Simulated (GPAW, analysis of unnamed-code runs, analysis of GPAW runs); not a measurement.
# Reproducing a measured charge-transition level: Cd vacancy in CdTe (GPAW), part 3 of 4

How near does this set-up come to the measured charge-transition level? Subject: Cd vacancy in CdTe. Set-up: PBE, LCAO dzp, h 0.18, 32-site cell, PBE lattice, k: the single point 1/4 1/4 1/4 then 2x2x2 shifted, dielectric constants 7.1 and 10.2 (handbook). The model is a cell of 32 host atoms with 1 Cd taken out. The level is the Fermi energy at which two charge states have equal formation energy, after a correction for the images of the charge. An atomic-orbital basis is far cheaper than plane waves.

GPAW 26.7.0; PBE, LCAO dzp, h 0.18, 32-site cell, PBE lattice, k: the single point 1/4 1/4 1/4 then 2x2x2 shifted, dielectric constants 7.1 and 10.2 (handbook).

So far: The starting structure; Relaxation, charge −1; Single point, charge −1.

### 4. Relaxation, charge −2

Level of this step: GPAW LCAO dzp PAW DFT, PBE; relaxation of all atoms of a defect supercell (GPAW).

The input, run.py:

```python
import numpy as np
from ase.io import read, write
from ase.parallel import parprint, world
from gpaw import GPAW
from ase.optimize import BFGS

atoms = read('POSCAR')
calc = GPAW(mode='lcao',
            h=0.18,
            basis='dzp',
            xc='PBE',
            kpts=[[0.25, 0.25, 0.25]],
            charge=-2,
            occupations={'name': 'fermi-dirac', 'width': 0.01},
            nbands=147,
            convergence={'density': 1e-05, 'forces': 0.001},
            maxiter=150,
            symmetry='off',
            txt='gpaw.txt')
atoms.calc = calc
opt = BFGS(atoms, trajectory='relax.traj', logfile='-')
done = opt.run(fmax=0.02, steps=80)
parprint('Converged:', done)
energy = atoms.get_potential_energy()
forces = atoms.get_forces()
parprint(f'Energy: {energy:.6f} eV, largest force {np.linalg.norm(forces, axis=1).max():.4f} eV/A')
calc.write('gs.gpw')
write('final.xyz', atoms)
for s in range(calc.get_number_of_spins()):
    parprint('Levels (eV), spin', s, calc.get_eigenvalues(kpt=0, spin=s)[-16:].round(3))
```

The input, POSCAR:

```
Cd Te
 1.0000000000000000
    -6.5990413770391516    6.5990413770391507   -6.5990413770391507
     6.5990413770391507    6.5990413770391507    6.5990413770391507
     6.5990413770391507   -6.5990413770391516   -6.5990413770391516
 Cd  Te 
  15  16
Direct
 -0.0084239671632809  0.0006163651934142 -0.0055203411807997
  0.0024077060857631  0.2501027022902685  0.7423749748730499
  0.0025354633235802  0.5024054290213691  0.4932143616885801
  0.0079171239943666  0.7513298050204029  0.2477329865473636
[... 1 atom line left out ...]
  0.2401408200154226  0.2484200233324288  0.4975171727332056
[... 1 atom line left out ...]
  0.4959079415695953 -0.0085929886096433  0.4905484732683081
  0.5042766136215164  0.2577252093018045  0.2479502544739940
  0.4931133342243792  0.5008462568877721  0.0033317640150269
[... 2 atom lines left out ...]
  0.7523475145275642  0.2599427192418555  0.0062228479858850
[... 1 atom line left out ...]
  0.7491969809351148  0.7465126081811921  0.5067948584618640
[... 2 atom lines left out ...]
  0.0069299283149937  0.5070053400097813  0.2604232841194580
[... 2 atom lines left out ...]
  0.2597586472742050  0.2582728698821327  0.2543309262344051
  0.2546237668798625  0.4940344713948145  0.0007315250016151
[... 4 atom lines left out ...]
  0.4963203187931546  0.7491327170689870  0.4903187124026010
[... 3 atom lines left out ...]
  0.7498500124759021  0.7442019249622150  0.2549032171249951
```

Launch:

```bash
OMP_NUM_THREADS=1 mpirun -n 4 gpaw python run.py > stdout
```

The program printed:

```text
__  _  _
 | _ |_)|_||  |
 |__||  | ||/\| - 26.7.0

Input parameters:
  mode=LCAO(),
  basis={'default': 'dzp'},
  charge=-2,
  convergence={'density': 1e-05, 'forces': 0.001},
  h=0.18,
  kpts=KPoints(kpts=array([[0.25, 0.25, 0.25]])),
  maxiter=150,
  nbands=147,
  occupations=Occupations(name='fermi-dirac', width=0.01),
  symmetry=Symmetry(point_group=False, time_reversal=False),
  xc=XC(name='PBE')

                                     Te

                                  Cd

                                        Cd
                             Te
                          Cd
                               Te  Te
                                     Te
                     TCd              Cd
                  Cd              Cd
                        Cd Te              Te
                                        Cd
             Te              TCd Te
                   Te
                                   TCd
                Cd       Te     Cd

                      Cd       Te
                           Te
                            Cd

Atoms  # Å, Bohr magnetons
|    | symbol |         x |         y |         z |    initial magnetic moments |
|----|--------|-----------|-----------|-----------|-----------------------------|
|  0 |     Cd |  0.023229 | -0.015094 |  0.096086 | ( 0.0000,  0.0000,  0.0000) |
|  1 |     Cd |  6.533513 | -3.232637 | -3.264414 | ( 0.0000,  0.0000,  0.0000) |
|  2 |     Cd |  6.553405 |  0.077384 |  0.043921 | ( 0.0000,  0.0000,  0.0000) |
|  3 |     Cd |  6.540611 |  3.375502 |  3.271011 | ( 0.0000,  0.0000,  0.0000) |
|  4 |     Cd |  3.380731 | -3.357865 | -6.598187 | ( 0.0000,  0.0000,  0.0000) |
|  5 |     Cd |  3.337771 | -0.059103 | -3.228502 | ( 0.0000,  0.0000,  0.0000) |
|  6 |     Cd |  3.392416 |  6.631126 |  3.281051 | ( 0.0000,  0.0000,  0.0000) |
|  7 |     Cd | -0.092073 | -0.021338 | -6.566372 | ( 0.0000,  0.0000,  0.0000) |
|  8 |     Cd |  0.009231 |  3.392248 | -3.263237 | ( 0.0000,  0.0000,  0.0000) |
|  9 |     Cd |  0.073016 |  6.537194 |  0.029043 | ( 0.0000,  0.0000,  0.0000) |
| 10 |     Cd |  6.687810 |  3.338155 | -3.274471 | ( 0.0000,  0.0000,  0.0000) |
| 11 |     Cd | -3.206115 |  3.266458 | -6.585540 | ( 0.0000,  0.0000,  0.0000) |
| 12 |     Cd | -3.208335 |  6.639080 | -3.290464 | ( 0.0000,  0.0000,  0.0000) |
| 13 |     Cd |  3.285964 |  3.200460 | -6.597267 | ( 0.0000,  0.0000,  0.0000) |
| 14 |     Cd |  3.326646 |  6.525889 | -3.362075 | ( 0.0000,  0.0000,  0.0000) |
| 15 |     Te |  4.925405 | -4.865997 | -4.899345 | ( 0.0000,  0.0000,  0.0000) |
| 16 |     Te |  4.916181 | -1.609703 | -1.735199 | ( 0.0000,  0.0000,  0.0000) |
| 17 |     Te |  5.018562 |  1.672936 |  1.581474 | ( 0.0000,  0.0000,  0.0000) |
| 18 |     Te |  4.997089 |  5.036668 |  4.958107 | ( 0.0000,  0.0000,  0.0000) |
| 19 |     Te |  1.664601 | -1.556377 | -4.916733 | ( 0.0000,  0.0000,  0.0000) |
| 20 |     Te |  1.668536 |  1.740171 | -1.688145 | ( 0.0000,  0.0000,  0.0000) |
| 21 |     Te |  1.584709 |  4.935599 |  1.575054 | ( 0.0000,  0.0000,  0.0000) |
| 22 |     Te |  8.165845 |  1.595909 | -1.664536 | ( 0.0000,  0.0000,  0.0000) |
| 23 |     Te | -1.662451 |  1.704575 | -4.866611 | ( 0.0000,  0.0000,  0.0000) |
| 24 |     Te | -1.595445 |  4.919393 | -1.728224 | ( 0.0000,  0.0000,  0.0000) |
| 25 |     Te |  5.041388 |  1.626080 | -4.980192 | ( 0.0000,  0.0000,  0.0000) |
| 26 |     Te |  4.903953 |  4.983163 | -1.567314 | ( 0.0000,  0.0000,  0.0000) |
| 27 |     Te | -4.991582 |  5.035540 | -4.921532 | ( 0.0000,  0.0000,  0.0000) |
| 28 |     Te |  1.566481 |  1.660961 | -8.194589 | ( 0.0000,  0.0000,  0.0000) |
| 29 |     Te |  1.610304 |  4.962739 | -4.858385 | ( 0.0000,  0.0000,  0.0000) |
| 30 |     Te |  1.644845 |  8.177194 | -1.719389 | ( 0.0000,  0.0000,  0.0000) |

Unit cell  # Å
| periodic |         x |         y |         z |   lengths |     angles |
|----------|-----------|-----------|-----------|-----------|------------|
|      yes | -6.599041 |  6.599041 | -6.599041 | 11.429875 | 109.471221 |
|      yes |  6.599041 |  6.599041 |  6.599041 | 11.429875 | 109.471221 |
|      yes |  6.599041 | -6.599041 | -6.599041 | 11.429875 | 109.471221 |

Number of symmetries: 1
Symmetry operations  # r_c * U_cc + t_c -> r_c
|   | kind |            matrix            |
|---|------|------------------------------|
| 0 |  E   |  1, 0, 0,  0, 1, 0,  0, 0, 1 |

BZ-sampling:
  Number of BZ points: 1
  Number of IBZ points: 1

K-points  # in reciprocal-cell coordinates
|   |                                coordinates |     weight |
|---|--------------------------------------------|------------|
| 0 | (  0.25000000,   0.25000000,   0.25000000) | 1.00000000 |

basis functions: 523
Spin-components: 1 (collinear spins)
Bands:           147
Projectors:      170
Spin-degeneracy: 2
Datatype:        <class 'complex'>

Density:
  Valence electrons: 276.0
  Components: 1
  Grid points: [52 52 52]
  Charge: -2.0  # |e|

Potential:
  Grid points: [52 52 52]

species:
  Cd:
    name:    Cadmium
    Z:       48.0
    valence: 12
    core:    36
    charge:  0.0  # [|e|]
    compensation charges:
      type: gauss
      rc: 0.38  # [Å]
      lmax: 2
    cutoffs:
      filter: 2.12  # [Å]
      core: 2.62  # [Å]
    projectors
    | kind |    occ | energy [eV] | rcut [Å] |
    |------|--------|-------------|----------|
    |   5s |  2.000 |      -5.655 |    1.191 |
    |   5p |  0.000 |      -1.186 |    1.228 |
    |   4d | 10.000 |     -11.739 |    1.164 |
    |    s |        |      21.556 |    1.191 |
    |    p |        |      26.026 |    1.228 |
    |    d |        |      15.473 |    1.164 |

    LCAO basis set for Cd:
      Name: dzp
      File: <dir>
      Number of radial functions: 7
      Number of spherical harmonics: 21
        l=0, rc=8.5781 Bohr: 5s-sz confined orbital
        l=1, rc=12.6406 Bohr: 5p-sz confined orbital
        l=2, rc=4.9062 Bohr: 4d-sz confined orbital
        l=0, rc=5.0625 Bohr: 5s-dz split-valence wave
        l=1, rc=7.7188 Bohr: 5p-dz split-valence wave
        l=2, rc=2.9844 Bohr: 4d-dz split-valence wave
        l=1, rc=8.5781 Bohr: p-type Gaussian polarization
      Number of RI-basis functions 0

  Te:
    name:    Tellurium
    Z:       52.0
    valence: 6
    core:    46
    charge:  0.0  # [|e|]
    compensation charges:
      type: gauss
      rc: 0.36  # [Å]
      lmax: 2
    cutoffs:
      filter: 2.09  # [Å]
      core: 3.17  # [Å]
    projectors
    | kind |    occ | energy [eV] | rcut [Å] |
    |------|--------|-------------|----------|
    |   5s |  2.000 |     -15.089 |    1.180 |
[...]
Te Te
                            Cd

Atoms  # Å, Bohr magnetons
|    | symbol |         x |         y |         z |    initial magnetic moments |
|----|--------|-----------|-----------|-----------|-----------------------------|
[...]
Unit cell  # Å
| periodic |         x |         y |         z |   lengths |     angles |
|----------|-----------|-----------|-----------|-----------|------------|
|      yes | -6.599041 |  6.599041 | -6.599041 | 11.429875 | 109.471221 |
|      yes |  6.599041 |  6.599041 |  6.599041 | 11.429875 | 109.471221 |
|      yes |  6.599041 | -6.599041 | -6.599041 | 11.429875 | 109.471221 |

convergence criteria:
- Maximum integral of absolute [dens]ity change: 1e-05 electrons / valence electron
- Maximum change in the atomic [forces] across last 2 cycles: 0.001 eV/Ang OR
Maximum error relative to the maximum force is below inf
- Maximum [total energy] change in last 3 cyles: 0.0005 eV / valence electron
- Maximum integral of absolute [eigenst]ate change: 4e-08 eV^2 / valence electron
maximum number of iterations: 150

SCF iterations
|iter     | |      energy | eigst |  dens |force |
|---------|-|-------------|-------|-------|------|
|iter:   1| |  -59.248670c|      c|       |      |
|iter:   2| |  -59.248665c|      c| -4.08 |      |
|iter:   3| |  -59.248652c|      c| -4.13 |      |
|iter:   4| |  -59.248651c|      c| -4.46 |      |
|iter:   5| |  -59.248650c|      c| -4.83 |      |
|iter:   6| |  -59.248650c|      c| -5.26c|-1.95 |
|iter:   7| |  -59.248650c|      c| -5.76c|-3.52c|

Converged in 7 steps
Energy contributions relative to reference atoms: (reference = -5239247.709988)

Energy contributions:
  Kinetic:         343.829541
  Coulomb:        -287.029282
  Zero:              1.850347
  External:          0.000000
  Xc:             -117.899256
  Entropy:          -0.000000
  Spinorbit:         0.000000
  ----------------------------
  Free energy:     -59.248650
  Extrapolated:    -59.248650

dipole moment: (-46.346524, -45.437942, 165.383293)  # |e|*Ang

Fermi level: 4.050
Eigenvalues  # (at kpt = [0.250, 0.250, 0.250])
| band index |      eig [eV] | occ [0-2] |
|------------|---------------|-----------|
[...]
|        ... |               |           |
[...]
Gap: 2.070 eV
Transition (v -> c):
  (s=0, k=0, n=138, [0.25, 0.25, 0.25]) -> (s=0, k=0, n=139, [0.25, 0.25, 0.25])
No difference between direct/indirect transitions

Forces  # eV/Ang
|        x |        y |        z |
|----------|----------|----------|
[...]
Te
                                  Cd

                                        Cd
                              Te
                           Cd
                                Te Te

                      Te             Te
                   Cd  Cd          Cd Cd
                            Te              Te
                         Cd              Cd
              Te              Te  Te
                              Cd
                   Te               Te
                Cd               Cd  Cd
                         Te
                      Cd
                            Te Te
                            Cd

Atoms  # Å, Bohr magnetons
|    | symbol |         x |         y |         z |    initial magnetic moments |
|----|--------|-----------|-----------|-----------|-----------------------------|
[...]
|  7 |     Cd | -0.052328 | -0.044910 | -6.719728 | ( 0.0000,  0.0000,  0.0000) |
|  8 |     Cd |  0.062912 |  3.189909 | -3.241703 | ( 0.0000,  0.0000,  0.0000) |
|  9 |     Cd |  0.080376 |  6.549781 |  0.136119 | ( 0.0000,  0.0000,  0.0000) |
| 10 |     Cd |  6.556052 |  3.442335 | -3.232027 | ( 0.0000,  0.0000,  0.0000) |
| 11 |     Cd | -3.288485 |  3.312173 | -6.590412 | ( 0.0000,  0.0000,  0.0000) |
| 12 |     Cd | -3.165261 |  6.676807 | -3.350069 | ( 0.0000,  0.0000,  0.0000) |
| 13 |     Cd |  3.317305 |  3.306915 | -6.583493 | ( 0.0000,  0.0000,  0.0000) |
| 14 |     Cd |  3.433410 |  6.558178 | -3.242742 | ( 0.0000,  0.0000,  0.0000) |
[...]
| 23 |     Te | -1.648013 |  1.630506 | -4.944541 | ( 0.0000,  0.0000,  0.0000) |
| 24 |     Te | -1.605515 |  4.966269 | -1.641709 | ( 0.0000,  0.0000,  0.0000) |
| 25 |     Te |  4.965912 |  1.662141 | -4.906614 | ( 0.0000,  0.0000,  0.0000) |
| 26 |     Te |  4.804359 |  4.817331 | -1.496291 | ( 0.0000,  0.0000,  0.0000) |
| 27 |     Te | -4.932860 |  4.998231 | -4.946156 | ( 0.0000,  0.0000,  0.0000) |
| 28 |     Te |  1.662902 |  1.666352 | -8.264751 | ( 0.0000,  0.0000,  0.0000) |
| 29 |     Te |  1.663191 |  4.959778 | -4.913580 | ( 0.0000,  0.0000,  0.0000) |
| 30 |     Te |  1.664165 |  8.229474 | -1.641041 | ( 0.0000,  0.0000,  0.0000) |

Unit cell  # Å
| periodic |         x |         y |         z |   lengths |     angles |
|----------|-----------|-----------|-----------|-----------|------------|
|      yes | -6.599041 |  6.599041 | -6.599041 | 11.429875 | 109.471221 |
|      yes |  6.599041 |  6.599041 |  6.599041 | 11.429875 | 109.471221 |
|      yes |  6.599041 | -6.599041 | -6.599041 | 11.429875 | 109.471221 |

convergence criteria:
- Maximum integral of absolute [dens]ity change: 1e-05 electrons / valence electron
- Maximum change in the atomic [forces] across last 2 cycles: 0.001 eV/Ang OR
Maximum error relative to the maximum force is below inf
- Maximum [total energy] change in last 3 cyles: 0.0005 eV / valence electron
- Maximum integral of absolute [eigenst]ate change: 4e-08 eV^2 / valence electron
maximum number of iterations: 150

SCF iterations
|iter     | |      energy | eigst |  dens |force |
|---------|-|-------------|-------|-------|------|
|iter:   1| |  -59.248914c|      c|       |      |
|iter:   2| |  -59.248904c|      c| -3.96 |      |
|iter:   3| |  -59.248882c|      c| -4.02 |      |
|iter:   4| |  -59.248879c|      c| -4.35 |      |
|iter:   5| |  -59.248879c|      c| -4.69 |      |
|iter:   6| |  -59.248879c|      c| -5.09c|-2.00 |
|iter:   7| |  -59.248879c|      c| -5.53c|-3.47c|

Converged in 7 steps
Energy contributions relative to reference atoms: (reference = -5239247.709988)

Energy contributions:
  Kinetic:         343.904144
  Coulomb:        -287.092086
  Zero:              1.849944
  External:          0.000000
  Xc:             -117.910881
  Entropy:          -0.000000
  Spinorbit:         0.000000
  ----------------------------
  Free energy:     -59.248879
  Extrapolated:    -59.248879

dipole moment: (-46.269029, -45.320770, 165.406423)  # |e|*Ang

Fermi level: 4.050
Eigenvalues  # (at kpt = [0.250, 0.250, 0.250])
| band index |      eig [eV] | occ [0-2] |
|------------|---------------|-----------|
[...]
|        ... |               |           |
[...]
|        139 |         4.962 |     0.000 |
|        140 |         4.965 |     0.000 |
|        141 |         4.966 |     0.000 |
|        142 |         5.222 |     0.000 |
|        143 |         5.846 |     0.000 |
|        144 |         5.850 |     0.000 |
|        145 |         5.993 |     0.000 |
|        146 |         5.995 |     0.000 |

Gap: 2.071 eV
Transition (v -> c):
  (s=0, k=0, n=138, [0.25, 0.25, 0.25]) -> (s=0, k=0, n=139, [0.25, 0.25, 0.25])
No difference between direct/indirect transitions

Forces  # eV/Ang
|        x |        y |        z |
|----------|----------|----------|
[...]
|  0.00477 |  0.00285 | -0.00006 |  # Te  23
|  0.00295 |  0.00890 |  0.00524 |  # Te  24
| -0.00087 | -0.00227 |  0.00696 |  # Te  25
|  0.00402 | -0.00925 | -0.00481 |  # Te  26
|  0.00561 | -0.00201 |  0.00205 |  # Te  27
|  0.00286 |  0.00196 | -0.00127 |  # Te  28
|  0.00385 |  0.00378 | -0.00302 |  # Te  29
|  0.00332 |  0.01340 |  0.00740 |  # Te  30

# Writing to gs.gpw (mode='')
```

The steps of the relaxation (22 of 31):

```tsv
step	energy less that of the first step (eV)
0	0.0000
1	-0.2596
3	-1.1043
4	-1.1453
6	-1.2347
7	-1.2597
9	-1.3017
10	-1.3373
11	-1.3510
13	-1.3583
14	-1.3606
16	-1.3653
17	-1.3660
19	-1.3671
20	-1.3678
21	-1.3682
23	-1.3686
24	-1.3689
26	-1.3697
27	-1.3700
29	-1.3703
30	-1.3705
```

The atoms that moved most (Å, the mean shift of all atoms taken out):

```tsv
atom	dx	dy	dz	length
Te18	-0.216	0.146	-0.077	0.272
Te22	0.226	-0.134	-0.062	0.270
Te21	0.135	0.080	0.187	0.245
Cd1	0.043	0.089	-0.219	0.240
Cd7	-0.215	-0.077	-0.026	0.230
Cd9	0.050	-0.203	0.022	0.211
Te27	-0.104	-0.167	0.071	0.209
Cd6	-0.162	0.128	-0.006	0.206
```

The relaxed structure:

```xyz
31
Lattice="-6.5990 6.5990 -6.5990 6.5990 6.5990 6.5990 6.5990 -6.5990 -6.5990" Properties=species:S:1:pos:R:3 pbc="T T T"
Cd    0.0706    0.0749   -0.1227
Cd    6.6658   -3.1589   -3.3388
Cd    6.5516    0.0785    0.1361
Cd    6.5513    3.1839    3.2498
Cd    3.3163   -3.2788   -6.5920
Cd    3.1802    0.0703   -3.2347
Cd    3.1811    6.5549    3.2544
Cd   -0.0523   -0.0449   -6.7197
Cd    0.0629    3.1899   -3.2417
Cd    0.0804    6.5498    0.1361
Cd    6.5561    3.4423   -3.2320
Cd   -3.2885    3.3122   -6.5904
Cd   -3.1653    6.6768   -3.3501
Cd    3.3173    3.3069   -6.5835
Cd    3.4334    6.5582   -3.2427
Te    4.9939   -4.9253   -4.9459
Te    4.9531   -1.6012   -1.6329
Te    4.8066    1.8200    1.5046
Te    4.9566    4.9573    4.9286
Te    1.6266   -1.6393   -4.9457
Te    1.8075    1.8215   -1.5009
Te    1.8149    4.8029    1.5131
Te    8.2282    1.6700   -1.6361
Te   -1.6480    1.6305   -4.9445
Te   -1.6055    4.9663   -1.6417
Te    4.9659    1.6621   -4.9066
Te    4.8044    4.8173   -1.4963
Te   -4.9329    4.9982   -4.9462
Te    1.6629    1.6664   -8.2648
Te    1.6632    4.9598   -4.9136
Te    1.6642    8.2295   -1.6410
```

The atoms nearest to the centre after the run:

```tsv
atom	distance (Å)
Te21	2.581
Te18	2.593
Te22	2.599
Te27	2.609
Cd1	4.565
Cd6	4.572
Cd10	4.577
Cd13	4.578
Cd3	4.579
Cd9	4.582
Cd11	4.590
Cd2	4.593
Cd4	4.599
Cd8	4.599
Cd15	4.599
Cd7	4.605
```

From the first step to the last the energy fell by 1.371 eV, and the largest move was 0.27 Å (Te18 and 1 other atom alike). Judged within 0.08 Å, the space group went from P1 to I-43m.

(Part 3 of 4 ends here.)

[Logs are printed without paths, hosts, clocks, repeated set-up lines and the standing remarks that a program may print on its own settings, such as how far it seeks lower states.]

[Hosts, paths, dates, database ids (printed as entryN), source tags and the programs' standing remarks are cut or masked in the printed files.]

[For some hosts the program warned that the k-mesh of the response run may be too coarse for force constants and the static dielectric constant; such warnings are not shown here.]
